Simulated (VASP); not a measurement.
Here is a VASP 6.6.1 calculation.

Contents of INCAR:

```
SYSTEM = F
  ALGO = Normal
  EDIFF = 1E-6
  EDIFFG = -0.01
  ENCUT = 520
  GGA = PE
  IBRION = 2
  ISIF = 2
  ISMEAR = 0
  LASPH = .True.
  LCHARG = .False.
  LREAL = .False.
  LWAVE = .False.
  NELM = 80
  NSW = 60
  PREC = Accurate
  SIGMA = 0.01
```

File KPOINTS:

```
k-points
0
Gamma
  1 1 1
  0 0 0
```

POSCAR

```
F
1.0
   11.0000000000      0.0000000000      0.0000000000
    0.0000000000     10.0000000000      0.0000000000
    0.0000000000      0.0000000000     10.0000000000
F
2
Direct
    0.4479070000      0.5226660000      0.4745210000
    0.5534060000      0.4819520000      0.5350590000
```

Potentials or basis: VASP PAW PBE potentials, release 64 (F).

The run is started by

```console
$ cat potpaw_PBE.64/F/POTCAR > POTCAR
$ mpirun -np 1 vasp_gam > vasp.out
```

Question: Predict the energy gained by relaxing.

Answer: 28.0 meV/atom.

Question: Estimate the gap between the frontier levels.

Answer: 3.40 eV.

Final structure:
```
F
1.0
    11.00000    0.00000    0.00000
     0.00000   10.00000    0.00000
     0.00000    0.00000   10.00000
F
2
Direct
  0.44583 0.52347 0.47333
  0.55548 0.48115 0.53625
```

The PBE relaxation behind this (2 atoms in its input) took 1.7 min on one MPI rank of AMD EPYC 9R45 (Zen 5). The host was shared with other jobs.
